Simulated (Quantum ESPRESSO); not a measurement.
# silicene, 1 layer, stepped through biaxial strain, part 2 of 6

Wanted: a table for silicene, 1 layer against biaxial strain, and what can be fitted to it.

Quantum ESPRESSO 7.5; plane-wave DFT, PBE, GBRV ultrasoft pseudopotentials.

So far. Step 2 (Variable-cell relaxation of the reference):  The last row is no step: it is a fresh SCF in the final cell with a new plane-wave basis, +0 meV from the row before.

### Step 3. Relaxing the ions, -4 %

The input, m0.relax.in:

```
&control
  prefix = 'm0.relax'
  outdir = './out'
  pseudo_dir = './pseudo'
  nstep = 40
  forc_conv_thr = 0.0003
  calculation = 'relax'
  tstress = .true.
/
&system
  ibrav = 0
  nat = 2
  ntyp = 1
  ecutwfc = 50
  ecutrho = 250
  occupations = 'smearing'
  smearing = 'fd'
  degauss = 0.002
/
&electrons
  conv_thr = 1e-09
  mixing_beta = 0.4
  electron_maxstep = 120
  mixing_mode = 'plain'
/
&ions
/
ATOMIC_SPECIES
  Si  28.0850  si_pbe_v1.uspp.F.UPF
CELL_PARAMETERS angstrom
  3.71305286976000 0.00000000000000 0.00000000000000
  -1.85652643488000 3.21559811136000 0.00000000000000
  0.00000000000000 0.00000000000000 15.45000000000000
ATOMIC_POSITIONS crystal
  Si  0.666666666700 0.333333333300 0.485443135900
  Si  0.333333333300 0.666666666700 0.514556864100
K_POINTS automatic
  12 12 1 0 0 0
```

Command:

```bash
$ OMP_NUM_THREADS=1 mpirun -n 4 pw.x -nk 4 -in m0.relax.in > m0.relax.out
```

The program printed:

```text
[banner, memory and clock lines left out]
Program PWSCF v.7.5 starts
[citation notice left out]

[...]
Message from routine setup:
[...]
bravais-lattice index     =            0
     lattice parameter (alat)  =       7.0167  a.u.
     unit-cell volume          =    1244.8527 (a.u.)^3
     number of atoms/cell      =            2
     number of atomic types    =            1
     number of electrons       =         8.00
     number of Kohn-Sham states=            8
     kinetic-energy cutoff     =      50.0000  Ry
     charge density cutoff     =     250.0000  Ry
     scf convergence threshold =      1.0E-09
     mixing beta               =       0.4000
     number of iterations used =            8  plain     mixing
     energy convergence thresh.=      1.0E-04
     force convergence thresh. =      3.0E-04
     Exchange-correlation= SLA  PW   PBE  PBE
                           (   1   4   3   4   0   0   0)
     nstep                     =           40

[...]
PseudoPot. # 1 for Si read from file:
     ./pseudo/si_pbe_v1.uspp.F.UPF
     Pseudo is Ultrasoft + core correction, Zval =  4.0
     Generated by new atomic code, or converted to UPF format
     Using radial grid of  899 points,  6 beta functions with:
                l(1) =   0
                l(2) =   0
                l(3) =   1
                l(4) =   1
                l(5) =   2
                l(6) =   2
     Q(r) pseudized with  8 coefficients,  rinner =    0.900   0.900   0.900
                                                       0.900   0.900

     atomic species   valence    mass     pseudopotential
     Si                4.00    28.08500     Si( 1.00)

     12 Sym. Ops., with inversion, found

[...]
number of k points=    19  Fermi-Dirac smearing, width (Ry)=  0.0020
[...]
Dense  grid:    83193 G-vectors     FFT dimensions: (  36,  36, 150)

     Smooth grid:    59459 G-vectors     FFT dimensions: (  32,  32, 135)

     Initial potential from superposition of free atoms

     starting charge       7.9987, renormalised to       8.0000

     negative rho (up, down):  9.839E-05 0.000E+00
     Starting wfcs are    8 randomized atomic wfcs

     per-process dynamical memory:    52.0 Mb

     Self-consistent Calculation

     iteration #  1     ecut=    50.00 Ry     beta= 0.40
     Davidson diagonalization with overlap
     ethr =  1.00E-02,  avg # of iterations =  4.6

     negative rho (up, down):  8.713E-05 0.000E+00

     total energy              =     -19.08939716 Ry
     estimated scf accuracy    <       0.08544726 Ry

     iteration #  2     ecut=    50.00 Ry     beta= 0.40
[...]
negative rho (up, down):  1.045E-04 0.000E+00

[...]
total energy              =     -19.08470557 Ry
     estimated scf accuracy    <       0.02020883 Ry

     iteration #  3     ecut=    50.00 Ry     beta= 0.40
[...]
negative rho (up, down):  1.103E-04 0.000E+00

[...]
total energy              =     -19.08786917 Ry
     estimated scf accuracy    <       0.00094077 Ry

     iteration #  4     ecut=    50.00 Ry     beta= 0.40
[...]
negative rho (up, down):  1.179E-04 0.000E+00

[...]
total energy              =     -19.08788315 Ry
     estimated scf accuracy    <       0.00105163 Ry

     iteration #  5     ecut=    50.00 Ry     beta= 0.40
[...]
negative rho (up, down):  1.212E-04 0.000E+00

[...]
total energy              =     -19.08804924 Ry
     estimated scf accuracy    <       0.00000035 Ry

     iteration #  6     ecut=    50.00 Ry     beta= 0.40
[...]
negative rho (up, down):  1.232E-04 0.000E+00

[...]
total energy              =     -19.08805553 Ry
     estimated scf accuracy    <       0.00000074 Ry

     iteration #  7     ecut=    50.00 Ry     beta= 0.40
[...]
negative rho (up, down):  1.244E-04 0.000E+00

[...]
total energy              =     -19.08805575 Ry
     estimated scf accuracy    <       0.00000008 Ry

     iteration #  8     ecut=    50.00 Ry     beta= 0.40
[...]
negative rho (up, down):  1.254E-04 0.000E+00

[...]
total energy              =     -19.08805576 Ry
     estimated scf accuracy    <       0.00000001 Ry

     iteration #  9     ecut=    50.00 Ry     beta= 0.40
[...]
negative rho (up, down):  1.268E-04 0.000E+00

[...]
End of self-consistent calculation

          k = 0.0000 0.0000 0.0000 (  7415 PWs)   bands (ev):

   -13.7576  -5.6494  -3.2810  -3.2810   0.2714   0.8676   1.0159   1.0159

          k = 0.0000 0.0962 0.0000 (  7399 PWs)   bands (ev):

   -13.6685  -5.5713  -3.8873  -3.4477   0.3414   0.7784   1.3522   1.5359

[...]
the Fermi energy is    -2.1711 ev

!    total energy              =     -19.08805577 Ry
     estimated scf accuracy    <          1.9E-10 Ry
     smearing contrib. (-TS)   =      -0.00007702 Ry
     internal energy E=F+TS    =     -19.08797876 Ry

     The total energy is F=E-TS. E is the sum of the following terms:
     one-electron contribution =     -61.35590632 Ry
     hartree contribution      =      31.84480059 Ry
     xc contribution           =      -8.58022675 Ry
     ewald contribution        =      19.00335372 Ry

     convergence has been achieved in   9 iterations

     negative rho (up, down):  1.268E-04 0.000E+00

     Forces acting on atoms (cartesian axes, Ry/au):

     atom    1 type  1   force =     0.00000000    0.00000000   -0.01569676
     atom    2 type  1   force =     0.00000000    0.00000000    0.01569676

     Total force =     0.022199     Total SCF correction =     0.000004

     Computing stress (Cartesian axis) and pressure

     negative rho (up, down):  1.268E-04 0.000E+00
          total   stress  (Ry/bohr**3)                   (kbar)     P=       23.21
   0.00023139  -0.00000000   0.00000000           34.04       -0.00        0.00
   0.00000000   0.00023139   0.00000000            0.00       34.04        0.00
   0.00000000   0.00000000   0.00001061            0.00        0.00        1.56

     BFGS Geometry Optimization
     Energy error            =      4.9E-04 Ry
     Gradient error          =      1.6E-02 Ry/Bohr

     number of scf cycles    =   1
     number of bfgs steps    =   0

     energy             new  =     -19.0880557727 Ry

     new trust radius        =       0.0156967640 bohr
     new conv_thr            =       0.0000000010 Ry

ATOMIC_POSITIONS (crystal)
Si               0.6666666667        0.3333333333        0.4849055068
Si               0.3333333333        0.6666666667        0.5150944932

[...]
NEW-OLD atomic charge density approx. for the potential

     negative rho (up, down):  1.186E-04 0.000E+00

     per-process dynamical memory:    56.2 Mb

[...]
!    total energy              =     -19.08853382 Ry
[...]
Total force =     0.020832     Total SCF correction =     0.000004
[...]
number of bfgs steps    =   1
[...]
energy             new  =     -19.0885338188 Ry
[...]
WARNING: bfgs curvature condition failed, Theta= 0.852
     new trust radius        =       0.0172664404 bohr
[...]
!    total energy              =     -19.08902187 Ry
[...]
Total force =     0.019098     Total SCF correction =     0.000003
[...]
number of bfgs steps    =   2
[...]
energy             new  =     -19.0890218671 Ry
[...]
new trust radius        =       0.0258996606 bohr
[...]
!    total energy              =     -19.08966675 Ry
[...]
Total force =     0.016024     Total SCF correction =     0.000001
[...]
number of bfgs steps    =   3
[...]
energy             new  =     -19.0896667548 Ry
[...]
new trust radius        =       0.0388494909 bohr
[...]
!    total energy              =     -19.09039730 Ry
[...]
Total force =     0.010356     Total SCF correction =     0.000001
[...]
number of bfgs steps    =   4
[...]
energy             new  =     -19.0903973004 Ry
[...]
new trust radius        =       0.0582742363 bohr
[...]
!    total energy              =     -19.09082161 Ry
[...]
Total force =     0.000529     Total SCF correction =     0.000000
[...]
number of bfgs steps    =   5
[...]
energy             new  =     -19.0908216146 Ry
[...]
new trust radius        =       0.0028342645 bohr
[...]
Self-consistent Calculation

     iteration #  1     ecut=    50.00 Ry     beta= 0.40
     Davidson diagonalization with overlap
     ethr =  1.00E-06,  avg # of iterations =  2.0

     Threshold (ethr) on eigenvalues was too large:
     Diagonalizing with lowered threshold

     Davidson diagonalization with overlap
     ethr =  2.86E-09,  avg # of iterations =  4.1

     negative rho (up, down):  1.270E-04 0.000E+00

     total energy              =     -19.09082255 Ry
     estimated scf accuracy    <       0.00000017 Ry

[...]
iteration #  5     ecut=    50.00 Ry     beta= 0.40
[...]
negative rho (up, down):  1.257E-04 0.000E+00

[...]
End of self-consistent calculation

          k = 0.0000 0.0000 0.0000 (  7415 PWs)   bands (ev):

   -13.4551  -5.6809  -2.8507  -2.8507  -0.0835   1.0549   1.3213   1.3213

          k = 0.0000 0.0962 0.0000 (  7399 PWs)   bands (ev):

   -13.3660  -5.6079  -3.4791  -3.0233  -0.0217   1.0476   1.6576   1.7725

[...]
the Fermi energy is    -2.2013 ev

!    total energy              =     -19.09082254 Ry
     estimated scf accuracy    <          4.3E-12 Ry
     smearing contrib. (-TS)   =      -0.00007702 Ry
     internal energy E=F+TS    =     -19.09074553 Ry

     The total energy is F=E-TS. E is the sum of the following terms:
     one-electron contribution =     -60.50181693 Ry
     hartree contribution      =      31.46423186 Ry
     xc contribution           =      -8.53771294 Ry
     ewald contribution        =      18.48455249 Ry

     convergence has been achieved in   5 iterations

     negative rho (up, down):  1.257E-04 0.000E+00

     Forces acting on atoms (cartesian axes, Ry/au):

     atom    1 type  1   force =     0.00000000    0.00000000   -0.00004602
     atom    2 type  1   force =    -0.00000000   -0.00000000    0.00004602

     Total force =     0.000065     Total SCF correction =     0.000000

     Computing stress (Cartesian axis) and pressure

     negative rho (up, down):  1.257E-04 0.000E+00
          total   stress  (Ry/bohr**3)                   (kbar)     P=       16.21
   0.00016535   0.00000000   0.00000000           24.32        0.00        0.00
   0.00000000   0.00016535   0.00000000            0.00       24.32        0.00
   0.00000000   0.00000000  -0.00000006            0.00        0.00       -0.01

     Energy error            =      9.3E-07 Ry
     Gradient error          =      4.6E-05 Ry/Bohr

     bfgs converged in   7 scf cycles and   6 bfgs steps
     (criteria: energy <  1.0E-04 Ry, force <  3.0E-04 Ry/Bohr)

     End of BFGS Geometry Optimization

     Final energy             =     -19.0908225429 Ry

     File ./out/m0.relax.bfgs deleted, as requested
Begin final coordinates

ATOMIC_POSITIONS (crystal)
Si               0.6666666667        0.3333333333        0.4801975228
Si               0.3333333333        0.6666666667        0.5198024772
End final coordinates

[...]
```

The job ended after 35 s (4 MPI ranks of Intel Xeon Platinum 8488C (Sapphire Rapids), shared host; peak memory 0.57 GiB).

Relaxation path:

```tsv
step	energy less that of the first step (eV)	largest force (eV/Å)
1	0.0000	0.4036
2	-0.0065	0.3787
3	-0.0131	0.3472
4	-0.0219	0.2913
5	-0.0319	0.1883
6	-0.0376	0.0096
7	-0.0376	0.0012
```

The atoms that moved most (Å):

```tsv
atom	dx	dy	dz	length
Si1	0.000	0.000	-0.081	0.081
Si2	0.000	0.000	0.081	0.081
```

Final coordinates:

```cif
data_structure
_symmetry_space_group_name_H-M 'P 1'
_symmetry_Int_Tables_number 1
_cell_length_a 3.7131
_cell_length_b 3.7131
_cell_length_c 15.4500
_cell_angle_alpha 90.000
_cell_angle_beta 90.000
_cell_angle_gamma 120.000
_cell_volume 184.47
loop_
_atom_site_label
_atom_site_type_symbol
_atom_site_fract_x
_atom_site_fract_y
_atom_site_fract_z
_atom_site_occupancy
Si1 Si 0.66667 0.33333 0.48020 1
Si2 Si 0.33333 0.66667 0.51980 1
```

The relaxation lowers the energy by 19 meV an atom.

This step gave:

* free energy: -259.7439 eV
* energy at zero smearing: -259.7433 eV
* Fermi energy: -2.201 eV

### Step 4. Self-consistent run, -4 %

The self-consistent run of this member.

The input, m0.scf.in:

```
&control
  prefix = 'm0.scf'
  outdir = './out'
  pseudo_dir = './pseudo'
  calculation = 'scf'
  tprnfor = .true.
/
&system
  ibrav = 0
  nat = 2
  ntyp = 1
  ecutwfc = 40
  ecutrho = 200
  occupations = 'smearing'
  smearing = 'fd'
  degauss = 0.002
  nbnd = 8
/
&electrons
  conv_thr = 1e-09
  mixing_beta = 0.4
  electron_maxstep = 120
  mixing_mode = 'plain'
/
ATOMIC_SPECIES
  Si  28.0850  si_pbe_v1.uspp.F.UPF
CELL_PARAMETERS angstrom
  3.71305286976000 0.00000000000000 0.00000000000000
  -1.85652643488000 3.21559811136000 0.00000000000000
  0.00000000000000 0.00000000000000 15.45000000000000
ATOMIC_POSITIONS crystal
  Si  0.666666666700 0.333333333300 0.480197522800
  Si  0.333333333300 0.666666666700 0.519802477200
K_POINTS automatic
  12 12 1 0 0 0
```

Command:

```bash
$ OMP_NUM_THREADS=1 mpirun -n 4 pw.x -nk 4 -in m0.scf.in > m0.scf.out
```

The program printed:

```text
[banner, memory and clock lines left out]
Program PWSCF v.7.5 starts
[citation notice left out]

[...]
Message from routine setup:
[...]
bravais-lattice index     =            0
     lattice parameter (alat)  =       7.0167  a.u.
     unit-cell volume          =    1244.8527 (a.u.)^3
     number of atoms/cell      =            2
     number of atomic types    =            1
     number of electrons       =         8.00
     number of Kohn-Sham states=            8
     kinetic-energy cutoff     =      40.0000  Ry
     charge density cutoff     =     200.0000  Ry
     scf convergence threshold =      1.0E-09
     mixing beta               =       0.4000
     number of iterations used =            8  plain     mixing
     Exchange-correlation= SLA  PW   PBE  PBE
                           (   1   4   3   4   0   0   0)

[...]
PseudoPot. # 1 for Si read from file:
     ./pseudo/si_pbe_v1.uspp.F.UPF
     Pseudo is Ultrasoft + core correction, Zval =  4.0
     Generated by new atomic code, or converted to UPF format
     Using radial grid of  899 points,  6 beta functions with:
                l(1) =   0
                l(2) =   0
                l(3) =   1
                l(4) =   1
                l(5) =   2
                l(6) =   2
     Q(r) pseudized with  8 coefficients,  rinner =    0.900   0.900   0.900
                                                       0.900   0.900

     atomic species   valence    mass     pseudopotential
     Si                4.00    28.08500     Si( 1.00)

     12 Sym. Ops., with inversion, found

[...]
number of k points=    19  Fermi-Dirac smearing, width (Ry)=  0.0020
[...]
Dense  grid:    59459 G-vectors     FFT dimensions: (  32,  32, 135)

     Smooth grid:    42471 G-vectors     FFT dimensions: (  30,  30, 120)

     Initial potential from superposition of free atoms

     starting charge       7.9987, renormalised to       8.0000

     negative rho (up, down):  4.754E-04 0.000E+00
     Starting wfcs are    8 randomized atomic wfcs

     per-process dynamical memory:    39.1 Mb

     Self-consistent Calculation

     iteration #  1     ecut=    40.00 Ry     beta= 0.40
     Davidson diagonalization with overlap
     ethr =  1.00E-02,  avg # of iterations =  4.4

     negative rho (up, down):  5.372E-04 0.000E+00

     total energy              =     -19.09172719 Ry
     estimated scf accuracy    <       0.08660333 Ry

     iteration #  2     ecut=    40.00 Ry     beta= 0.40
[...]
negative rho (up, down):  6.279E-04 0.000E+00

[...]
total energy              =     -19.08729280 Ry
     estimated scf accuracy    <       0.01951672 Ry

     iteration #  3     ecut=    40.00 Ry     beta= 0.40
[...]
negative rho (up, down):  6.370E-04 0.000E+00

[...]
total energy              =     -19.09064777 Ry
     estimated scf accuracy    <       0.00105042 Ry

     iteration #  4     ecut=    40.00 Ry     beta= 0.40
[...]
c_bands:  1 eigenvalues not converged
[...]
negative rho (up, down):  6.626E-04 0.000E+00

[...]
total energy              =     -19.09056650 Ry
     estimated scf accuracy    <       0.00143860 Ry

     iteration #  5     ecut=    40.00 Ry     beta= 0.40
[...]
c_bands:  1 eigenvalues not converged
[...]
negative rho (up, down):  6.646E-04 0.000E+00

[...]
total energy              =     -19.09080417 Ry
     estimated scf accuracy    <       0.00000033 Ry

     iteration #  6     ecut=    40.00 Ry     beta= 0.40
[...]
negative rho (up, down):  6.648E-04 0.000E+00

[...]
total energy              =     -19.09081208 Ry
     estimated scf accuracy    <       0.00000145 Ry

     iteration #  7     ecut=    40.00 Ry     beta= 0.40
[...]
negative rho (up, down):  6.644E-04 0.000E+00

[...]
total energy              =     -19.09081237 Ry
     estimated scf accuracy    <       0.00000003 Ry

     iteration #  8     ecut=    40.00 Ry     beta= 0.40
[...]
negative rho (up, down):  6.654E-04 0.000E+00

[...]
total energy              =     -19.09081235 Ry
     estimated scf accuracy    <       0.00000006 Ry

     iteration #  9     ecut=    40.00 Ry     beta= 0.40
[...]
negative rho (up, down):  6.662E-04 0.000E+00

[...]
End of self-consistent calculation

          k = 0.0000 0.0000 0.0000 (  5285 PWs)   bands (ev):

   -13.4551  -5.6810  -2.8508  -2.8508  -0.0879   1.0548   1.3212   1.3212

          k = 0.0000 0.0962 0.0000 (  5279 PWs)   bands (ev):

   -13.3660  -5.6080  -3.4791  -3.0233  -0.0259   1.0475   1.6575   1.7717

[...]
the Fermi energy is    -2.2013 ev

!    total energy              =     -19.09081235 Ry
     estimated scf accuracy    <          4.6E-10 Ry
     smearing contrib. (-TS)   =      -0.00007702 Ry
     internal energy E=F+TS    =     -19.09073533 Ry

     The total energy is F=E-TS. E is the sum of the following terms:
     one-electron contribution =     -60.50161843 Ry
     hartree contribution      =      31.46404421 Ry
     xc contribution           =      -8.53771356 Ry
     ewald contribution        =      18.48455245 Ry

     convergence has been achieved in   9 iterations

     negative rho (up, down):  6.662E-04 0.000E+00

     Forces acting on atoms (cartesian axes, Ry/au):

     atom    1 type  1   force =     0.00000000    0.00000000   -0.00004993
     atom    2 type  1   force =     0.00000000    0.00000000    0.00004993

     Total force =     0.000071     Total SCF correction =     0.000011
     SCF correction compared to forces is large: reduce conv_thr to get better values

[...]
```

It took 6.8 s on 4 MPI ranks; peak memory 0.49 GiB.

This step gave:

```
free energy                          : -259.7437 eV
energy at zero smearing              : -259.7432 eV
valence top, on the run's zero       : -2.201 eV
conduction bottom, on the run's zero : -2.201 eV
gap by band count                    : 2.09e-9 eV
```

By band count these two levels touch or overlap: there is no gap, and they are no band edges.

[end of part 2 of 6]

[Logs are printed without paths, hosts, clocks, repeated set-up lines and the standing remarks that a program may print on its own settings, such as how far it seeks lower states.]

[Hosts, paths, dates, database ids (printed as entryN), source tags and the programs' standing remarks are cut or masked in the printed files.]

[Maps of the electrostatic potential energy from the unnamed code leave out the sawtooth potential of an applied field or a dipole correction, so their vacuum need not be flat; planar profiles and work functions include it.]
